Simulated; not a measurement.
# Na started in the widest void in wurtzite ZnO, 97 atoms, charge +1

All numbers come from an electronic-structure code (PAW, plane waves, no spin–orbit coupling) at the single k point (¼, ¼, ¼) without its symmetry partners. The atoms were relaxed with PBEsol in a fixed cell; other functionals are single points on those atoms unless said otherwise. The valence top and gap of the host come from its small cell on a dense mesh, with the band extrema sought between the mesh points, lined up by the mean potential, PBEsol gap 0.70 eV, HSE06 gap 2.53 eV, r²SCAN gap 1.24 eV. The charge correction uses an assumed dielectric constant of 8.3.

Relaxed structure:

```xyz
97
Lattice="9.6898 0.0000 0.0000 0.0000 11.1888 0.0000 0.0000 0.0000 10.4290" Properties=species:S:1:pos:R:3 pbc="T T T"
Zn    1.6183    0.9049    2.5774
Zn    1.6182    0.9271    7.8067
Zn    0.0411    3.7035    2.5170
Zn    9.6878    3.7280    7.8226
Zn    4.8404    0.9448    2.5914
Zn    4.8426    0.9299    7.8113
Zn    3.1958    3.7037    2.5180
Zn    3.2384    3.7275    7.8226
Zn    1.6184    6.5300    2.6088
Zn    1.6184    6.5341    7.8240
Zn    9.6882    9.3271    2.5988
Zn    0.0085    9.3363    7.8174
Zn    8.0858    0.9448    2.5915
Zn    8.0835    0.9302    7.8114
Zn    6.4630    3.7324    2.6273
Zn    6.4634    3.6554    7.8953
Zn    4.8523    6.5285    2.6336
Zn    4.7846    6.5715    7.9017
Zn    3.2387    9.3269    2.5986
Zn    3.2284    9.3360    7.8174
Zn    8.0743    6.5288    2.6341
Zn    8.1423    6.5716    7.9019
Zn    6.4634    9.3845    2.5260
Zn    6.4634    9.3330    7.8249
Zn    0.0434    1.8043    5.2115
Zn    0.0056    1.8545   10.3955
Zn    3.1902    1.8053    5.2113
Zn    3.2278    1.8545   10.3958
Zn    1.6163    4.6833    5.2328
Zn    1.6169    4.6743   10.3859
Zn    9.6718    7.4483    5.2123
Zn    0.0119    7.4710    0.0279
Zn    6.4615    1.8940    5.2059
Zn    6.4615    1.8531    0.0168
Zn    4.6394    4.5343    5.0835
Zn    4.8404    4.6601    0.0315
Zn    3.2513    7.4480    5.2122
Zn    3.2214    7.4710    0.0277
Zn    1.6171   10.1966    5.2019
Zn    1.6168   10.2507   10.4170
Zn    8.2846    4.5328    5.0813
Zn    8.0827    4.6600    0.0320
Zn    6.4610    7.7290    5.0840
Zn    6.4615    7.4744    0.0363
Zn    4.8082   10.3236    5.2128
Zn    4.8383   10.2656   10.4029
Zn    8.1148   10.3231    5.2129
Zn    8.0850   10.2656   10.4029
O     0.0145    1.8440    1.9374
O     0.0059    1.8694    7.1766
O     3.2223    1.8442    1.9378
O     3.2307    1.8691    7.1764
O     1.6188    4.6884    1.9283
O     1.6184    4.6649    7.1931
O     9.6836    7.4529    1.9983
O     0.0135    7.4691    7.1846
O     6.4633    1.8791    1.9870
O     6.4631    1.8536    7.1781
O     4.8421    4.6607    2.0112
O     4.8435    4.6641    7.1609
O     3.2434    7.4527    1.9981
O     3.2233    7.4689    7.1845
O     1.6187   10.2309    1.9595
O     1.6186   10.2555    7.1722
O     8.0848    4.6608    2.0116
O     8.0830    4.6640    7.1599
O     6.4635    7.4785    2.0173
O     6.4634    7.4742    7.1627
O     4.8297   10.2776    1.9467
O     4.8479   10.2568    7.1790
O     8.0975   10.2776    1.9468
O     8.0790   10.2571    7.1793
O     1.6167    0.8599    4.5509
O     1.6167    0.9217    9.7736
O     0.1248    3.6420    4.4994
O     9.6830    3.7335    9.7926
O     4.8442    0.9824    4.5657
O     4.8541    0.9408    9.7795
O     3.1093    3.6431    4.5003
O     3.2400    3.7333    9.7924
O     1.6165    6.5296    4.5883
O     1.6166    6.5448    9.7934
O     9.6686    9.3063    4.5753
O     0.0011    9.3179    9.7872
O     8.0787    0.9824    4.5658
O     8.0688    0.9408    9.7796
O     6.4616    3.7961    4.6273
O     6.4616    3.7353    9.8333
O     4.8996    6.5014    4.6336
O     4.8489    6.5296    9.8397
O     3.2550    9.3059    4.5751
O     3.2324    9.3179    9.7872
O     8.0237    6.5016    4.6337
O     8.0743    6.5295    9.8397
O     6.4616    9.5054    4.5090
O     6.4617    9.3225    9.7977
Na    6.4632    5.6076    6.1137
```

Chemical potentials μ are those of reference phases of the elements at zero temperature by the same functional (the usual solids, diamond for C, grey Sn, and the molecules H2, N2, O2, F2, Cl2, Br2 and S8).

```
functional  E(defect) − E(host) − Σ nμ + q·E_VBM (eV)  monopole (eV)  alignment (eV)  formation energy at E_F = VBM (eV)  moment (μB)            wall time, shared host
    PBEsol                                      -0.50           0.24            0.06                               -0.20  0 (no spin)  21 s on NVIDIA H100 (relaxation)
     HSE06                                      -1.36           0.24            0.07                               -1.05  0 (no spin)               88 s on NVIDIA H100
    r²SCAN                                      -0.76           0.24            0.07                               -0.45  0 (no spin)               16 s on NVIDIA H100
```

HSE06 one-electron levels near the gap (the ten most localised at most), from the host's valence top, not corrected for the charge's images:

```csv
level (eV),spin,filling,atoms sharing it,element of the atom with most weight
-0.13,both,2.00,68.4,spread
-0.06,both,2.00,69.3,spread
```

r²SCAN one-electron levels near the gap (the ten most localised at most), from the host's valence top, not corrected for the charge's images:

```csv
level (eV),spin,filling,atoms sharing it,element of the atom with most weight
-0.28,both,2.00,77.8,spread
-0.12,both,2.00,74.7,spread
-0.04,both,2.00,75.4,spread
```

All elements are taken at their own reference at once; growth conditions shift these energies, within the limits that competing phases set.

One k point and a cell of this size can leave errors of several tenths of an eV in such numbers.

Sodium in the void behaves as expected of an ionised interstitial donor. It has given up its 3s electron, and the listed levels are filled and spread over much of the cell, which suggests host valence states rather than a sodium-centred trap. The ion sits among six oxygen neighbours, whose attraction favours the site, while the nearest zinc ions are pushed outward by cation–cation repulsion and the tight fit.

The formation energy at the valence top falls from -0.20 eV in PBEsol to -0.45 eV in r²SCAN and -1.05 eV in HSE06, in the order in which the gap widens. This probably reflects a deeper valence top, which lowers the cost of a positive charge. Even the HSE06 gap of 2.53 eV is below experiment, as is usual for ZnO with the standard share of exact exchange.

The low HSE06 value suggests that interstitial sodium would counteract p-type doping. Without the neutral interstitial and substitutional sodium, however, neither the donor level nor the degree of self-compensation follows.
